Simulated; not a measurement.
RbAu from its elements: all-electron against pseudopotential results

```
Rb Au
1.0
     4.02341    0.00000    0.00000
     0.00000    4.02341    0.00000
     0.00000    0.00000    4.02341
Rb Au
1 1
Direct
  0.50000 0.50000 0.50000
  0.00000 0.00000 0.00000
```

The cell comes from a relaxation on PAW files under the same functional, begun from a database entry that needn't be the ground state.

Level of theory: DFT with PBEsol, scalar-relativistic, in the program; a Γ-centred 10×10×10 k mesh, Fermi–Dirac smearing of 0.05 eV, no spin polarisation. LAPW: all electrons, basis error target 0.5 meV/atom; PAW: frozen-core files, cutoff 420 eV.

The elements are taken as Au fcc, Rb bcc, each relaxed on PAW files under the same functional and computed by the same method as the compound; zero-point and thermal terms are left out.

Spin–orbit coupling is left out, which matters for the heavy atoms. The PAW files were made under PBE.

Problem. What is the formation energy by LAPW, and how far do the other methods lie from it?

Solution. -0.101 eV/atom; PAW +0.2 meV/atom. The compound is bound against these elements; other compounds of the system weren't compared.

Problem. Give the LAPW value for one formula unit in kJ/mol.

Solution. -0.101 eV/atom × 2 atoms × 96.485 kJ/(mol·eV) = -19.5 kJ/mol, at zero temperature and without zero-point motion.

Problem. How does the cell move when LAPW relaxes it further?

Solution. It takes no step: the LAPW pressure of -0.01 GPa and the forces already lie within the run's tolerances.

Cost: 3 timed runs behind this (inputs of 2 atoms) needed 6.2 to 27 s of wall time each, on one thread of Arm Neoverse V1. Launch command: `dft run input.yaml --threads 1 --pin off --max-ram 2048MiB --backend cpu --events-out ev --progress --plain --runs-dir out`. The hosts were shared with other jobs. The program was a development build.
